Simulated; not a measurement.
Theory: DFT PBE, scalar-relativistic, plane waves, PAW. Settings: cutoff 420 eV, Γ-centred meshes spaced at most about 0.3 Å⁻¹, and about 0.25 Å⁻¹ or finer for metals (2π included), Gaussian smearing. No spin polarisation.

Each guess is relaxed in cell and atoms at zero pressure, on a coarse mesh first where it starts far from rest and then on a converged one. The steps can't lower the symmetry of the start, but it can rise. Energies are static (0 K, no zero-point motion).

Two unrelaxed guesses for ZrGe5:

A.

```
CELL_PARAMETERS angstrom
0.00000 3.80415 3.80415
3.80415 0.00000 3.80415
3.80415 3.80415 0.00000
ATOMIC_POSITIONS crystal
Zr 0.00000 0.00000 0.00000
Ge 0.12500 0.62500 0.62500
Ge 0.62500 0.62500 0.62500
Ge 0.62500 0.12500 0.62500
Ge 0.62500 0.62500 0.12500
Ge 0.25000 0.25000 0.25000
```

B.

```
CELL_PARAMETERS angstrom
5.41294 0.00000 0.00000
0.00000 5.41294 0.00000
0.00000 0.00000 4.41559
ATOMIC_POSITIONS crystal
Zr 0.50000 0.50000 0.49695
Ge 0.33751 0.00000 0.67236
Ge 0.66249 0.00000 0.67236
Ge 0.00000 0.33751 0.67236
Ge 0.00000 0.66249 0.67236
Ge 0.50000 0.50000 0.96305
```

Problem. Which guess leads to the lower structure, and by how much?

Solution. A ends lower, by 0.50 eV/atom. A: F-43m at 18.4 Å³/atom → F-43m at 19.0 Å³/atom; B: P4mm at 21.6 Å³/atom → P4/mmm at 30.9 Å³/atom. Counting Ge atoms around Zr (those within 1.25 times the shortest such distance or 1.15 times the sum of covalent radii, 1.27 where that leaves under three; a plus sign parts nearer from farther groups), the end of A has Zr 16 and the end of B has Zr 2+8. The end of B holds Ge–Ge nets (shortest 2.37 Å); in the end of A the shortest Ge–Ge distance is 2.71 Å, near bonding range too. End of A. Conventional cell: a = 7.697 Å. Zr has 16 Ge at 3.19–3.33 Å; Ge on a site of symmetry 3m is surrounded by 6 Ge at 2.71–2.74 Å, 3 Ge at 3.19 Å and 3 Zr at 3.19 Å; Ge on a site of symmetry -43m is surrounded by 12 Ge at 3.19 Å and 4 Zr at 3.33 Å. End of B. Conventional cell: a = 5.903 Å, c = 5.323 Å. Around Zr lie 2 Ge at 2.66 Å and 8 Ge at 3.18 Å; Ge on a site of symmetry m2m has 3 Ge at 2.37–2.50 Å and 2 Zr at 3.18 Å; around Ge on a site of symmetry 4/mmm lie 2 Zr at 2.66 Å.

Ends held by symmetry can be saddle points. Neither end is the lowest form computed: that has Zr and Ge ordered on hcp sites, space group P-62m (No. 189) and lies 143 meV/atom below the better end. Even the lowest of the cells shown lies +0.13 eV/atom against the elements. Some candidate types were left out of the draw beforehand, so a known form may be missing.
